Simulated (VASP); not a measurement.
# CaO: MP2 energy

CaO, Fm-3m (no. 225), 2 atoms in the cell. HF, MP2; PAW potentials Ca_sv_GW, O_GW (PBE set).

## Input

INCAR.step1:
```
SYSTEM = CaO
ISMEAR = 0
SIGMA = 0.01
EDIFF = 1E-6
PREC = Accurate
LASPH = .True.
LREAL = .False.
LCHARG = .False.
ENCUT = 450
GGA = PE
LWAVE = .True.
ALGO = Normal
```

INCAR.step2:
```
SYSTEM = CaO
ISMEAR = 0
SIGMA = 0.01
EDIFF = 1E-7
PREC = Accurate
LASPH = .True.
LREAL = .False.
LCHARG = .False.
ENCUT = 450
GGA = PE
LHFCALC = .True.
AEXX = 1.0
ALDAC = 0.0
AGGAC = 0.0
HFRCUT = -1
PRECFOCK = Fast
LORBITALREAL = .True.
ALGO = All
LWAVE = .True.
```

INCAR.step3, as INCAR.step2 but for:
```
- EDIFF = 1E-7
- ALGO = All
+ EDIFF = 1E-8
+ ALGO = Exact
+ NELM = 1
+ NBANDS = 620
```

INCAR.step4, as INCAR.step3 but for:
```
- HFRCUT = -1
- ALGO = Exact
- NELM = 1
- LWAVE = .True.
+ ALGO = ACFDTRK
+ NOMEGA = 6
+ LMP2LT = .True.
+ KPAR = 2
+ LWAVE = .False.
```

KPOINTS:
```
k-points
0
Gamma
  2 2 2
```

POSCAR:
```
CaO
1.0
    0.0000000000      2.4035556960      2.4035556960
    2.4035556960      0.0000000000      2.4035556960
    2.4035556960      2.4035556960      0.0000000000
Ca O
1 1
Direct
    0.0000000000      0.0000000000      0.0000000000
    0.5000000000      0.5000000000      0.5000000000
```

Commands (each step's output is kept before the next begins):
```
cat potpaw_PBE.64/Ca_sv_GW/POTCAR potpaw_PBE.64/O_GW/POTCAR > POTCAR
cp INCAR.step1 INCAR
mpirun -np 4 vasp_std > vasp.out
cp INCAR.step2 INCAR
mpirun -np 4 vasp_std > vasp.out
cp INCAR.step3 INCAR
mpirun -np 4 vasp_std > vasp.out
cp INCAR.step4 INCAR
mpirun -np 4 vasp_std > vasp.out
```

## Result

- MP2 correlation energy (eV): -15.309
- Exchange part of the second-order energy (eV): 7.562
- Correlation energy at the largest cutoff (eV): -14.685
- Total energy in Hartree-Fock (eV): -32.793
- Total energy in MP2 (eV): -48.102

Correlation energy against the response cutoff (eV per cell); the program extrapolates from these:

| ENCUTGW (eV) | Correlation energy |
|---|---|
| 300 | -14.69 |
| 285.7 | -14.65 |
| 272.1 | -14.61 |
| 259.2 | -14.56 |
| 246.8 | -14.49 |
| 235.1 | -14.43 |
| 223.9 | -14.36 |
| 213.2 | -14.28 |

The starting orbitals have a gap of 14.04 eV on the mesh.

Limits: The cell's absolute correlation energy isn't converged; only differences at like settings carry meaning.

VASP 6.6.1 took 632 s on 4 cores (Intel Xeon Platinum 8488C (Sapphire Rapids)), a shared host.
